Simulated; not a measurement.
# TiRu3O8: rattling a relaxed structure

It was reached by relaxing an invented guess, and it needn't be the stable form of this composition.

These are results of DFT PBE, scalar-relativistic, plane waves, PAW, not measurements. Plane waves to 420 eV, a k mesh through Γ of 10×10×4 on the computed 12-atom cell and Gaussian smearing (0.10 eV); no spin polarisation.

The cell below (12 atoms, space group P-4m2 (No. 115)) is relaxed within its symmetry.

```xyz
12
Lattice="3.8196 0.0000 0.0000 0.0000 3.8196 0.0000 0.0000 0.0000 9.9837" Properties=species:S:1:pos:R:3 pbc="T T T"
Ti    0.0000    0.0000    0.0000
Ru    1.9098    1.9098    4.9919
Ru    0.0000    1.9098    2.5000
Ru    1.9098    0.0000    7.4837
O     0.0000    0.0000    2.0159
O     1.9098    1.9098    6.9894
O     0.0000    1.9098    4.4999
O     1.9098    0.0000    9.5367
O     0.0000    1.9098    0.4471
O     1.9098    0.0000    5.4839
O     0.0000    0.0000    7.9679
O     1.9098    1.9098    2.9943
```

For the test it was strained at random (σ = 1.5 % a component), the atoms were moved at random (σ = 0.15 Å), and all was relaxed again on a coarse 6×6×2 mesh (in the run’s order of axes) with 0.20 eV smearing, with no symmetry imposed.

Question: Is the structure stable against such a distortion?

Answer: It returns, within 1 meV/atom of the unmoved cell on that mesh and with the same symmetry when read at 0.1 Å (Pm at 0.01 Å, so small strains and shifts remain). So it is stable against the distortions that fit this cell and that this random move excites. Modes that don't fit the cell aren't tested.

Wall time of the runs with 12 atoms in the input, where recorded: PBE single point, 3.3 s; PBE cell relaxation (2 runs), 46 to 90 s each. They ran on 4 threads of Intel Xeon Platinum 8375C (Ice Lake). Launch command: `dft run input.yaml --threads 4 --pin off --max-ram 8192MiB --backend cpu --events-out ev --progress --plain --runs-dir out`. Each time covers all that its run computed. The hosts were shared, and the program was a development build.
